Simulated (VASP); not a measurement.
Write the native input for VASP 6.6.1 that does the following.

| Item | Value |
| --- | --- |
| Task | relaxation of cell and atoms |
| Functional | PBE |
| Potentials or basis | VASP PAW PBE potentials, release 64 (Sn_d, Ge_d) |
| Cutoff | 520 eV |
| k mesh | 4 × 4 × 4 |
| Occupations | gaussian, width 0.15 eV |
| Spin | no spin polarisation |
| Further INCAR settings | PREC = Normal; ALGO = Fast; EDIFF = 0.0001; IBRION = 2; EDIFFG = -0.08; NSW = 24; ISIF = 3 |

The structure of Sn2Ge lies in POSCAR:

```
Sn2Ge
1.0
   -3.4218797000      3.4218797000      2.8336842500
    3.4218797000     -3.4218797000      2.8336842500
    3.4218797000      3.4218797000     -2.8336842500
Sn Ge
4 2
Direct
    0.6604900000      0.1604900000      0.8209800100
    0.1604900000      0.3395100000      0.5000000000
    0.3395100000      0.8395100000      0.1790199900
    0.8395100000      0.6604900000      0.5000000000
    0.2500000000      0.2500000000      0.0000000000
    0.7500000000      0.7500000000      0.0000000000
```

The cell was built by a generator and needn't be a form met in nature.

One way to write it, as run:

INCAR

```
SYSTEM = Sn2Ge
PREC = Normal
ENCUT = 520
EDIFF = 1E-4
ISMEAR = 0
SIGMA = 0.15
LREAL = .FALSE.
LASPH = .TRUE.
NELM = 60
ALGO = Fast
ISIF = 3
LWAVE = .FALSE.
LCHARG = .FALSE.
GGA = PE
IBRION = 2
NSW = 24
EDIFFG = -0.08
```

KPOINTS

```
Automatic mesh
0
G
  4 4 4
  0 0 0
```

Potentials or basis: VASP PAW PBE potentials, release 64 (Sn_d, Ge_d).

The run is started by

```sh
$ cat potpaw_PBE.64/Sn_d/POTCAR potpaw_PBE.64/Ge_d/POTCAR > POTCAR
$ mpirun -np 1 vasp_std > vasp.out
```

Results of the run:

```yaml
Relaxed_volume: 25.71 Å³/atom
Relaxed_cell: a = 5.878 Å, b = 5.878 Å, c = 5.878 Å, α = 105.81°, β = 105.81°, γ = 117.06°
Space_group_after_relaxing_to_0.05_Å: I4/mcm (No. 140)
Energy_gained_by_relaxing: 114.1 meV/atom
Ionic_steps: 8
Pressure_after_relaxing: -0.1 GPa
Largest_force_after_relaxing: 0.022 eV/Å
Band_gap_on_the_k_mesh: none (metal or under the smearing width)
```

Caveat: the volume moved by over 15 % at a fixed basis, so the end points are rough; the relaxation stopped at a loose force limit of 0.08 eV/Å, so its end isn't a converged minimum.

It took 3.6 min on 1 thread of Intel(R) Xeon(R) Platinum 8488C (Sapphire Rapids), with other jobs on the host, peak memory 0.22 GiB.
